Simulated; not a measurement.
All numbers below come from DFT PBE, scalar-relativistic, plane waves, PAW. All cells share a 420 eV cutoff and Γ-centred k meshes spaced at most about 0.3 Å⁻¹ (about 0.25 or finer for metals, 2π included). No spin polarisation.

All energies are static (0 K, no zero-point motion).

Compare these two cells of MoH₄Cl, each relaxed at this level.

1.

```xyz
6
Lattice="3.0540 0.0000 0.0000 1.5047 3.2562 0.0000 1.1628 1.0731 6.8710" Properties=species:S:1:pos:R:3 pbc="T T T"
H     3.1766    3.3967    2.6012
H     3.1944    1.3785    3.1351
H     1.6808    1.9736    1.7277
H     4.7032    3.1228    3.1523
Mo    3.1979    0.5881    1.6673
Cl    2.8353    1.4461    6.6119
```

2.

```xyz
6
Lattice="1.6805 0.9703 6.7345 -1.6805 0.9703 6.7345 0.0000 -1.9405 6.7345" Properties=species:S:1:pos:R:3 pbc="T T T"
H     0.8452   -0.4880    9.1286
H    -0.8452   -0.4880    9.1286
H     0.0000    0.9760    9.1286
H     0.0000    0.0000    3.2422
Mo    0.0000    0.0000    1.5707
Cl    0.0000    0.0000   13.2595
```

Problem. Which would you expect to be lower, and how large is the difference?

Solution. Cell 1 is lower, by 133 meV/atom. Cell 1 has space group P1 (No. 1), 11.4 Å³/atom and no gap on its mesh; cell 2 has space group R3m (No. 160), 11.0 Å³/atom and no gap. Counting Cl or H atoms around Mo (for each partner element, those within 1.25 times its shortest distance or 1.15 times the sum of covalent radii, where it is the nearest in units of that sum or under 1.3), cell 1 has Mo 9 and cell 2 has Mo 10. Origin: cell 1, invented, then shaken at random and relaxed again; cell 2, invented.

Weakly bound directions are ill-defined at this level, which has no dispersion term (P1, R3m), and this can change margins and order among such cells. With hydrogen, zero-point motion can shift such differences by 10 meV/atom or more. A magnetic state wasn't ruled out in cells without spin, among them P1. Cells relaxed within their symmetry can be saddle points.
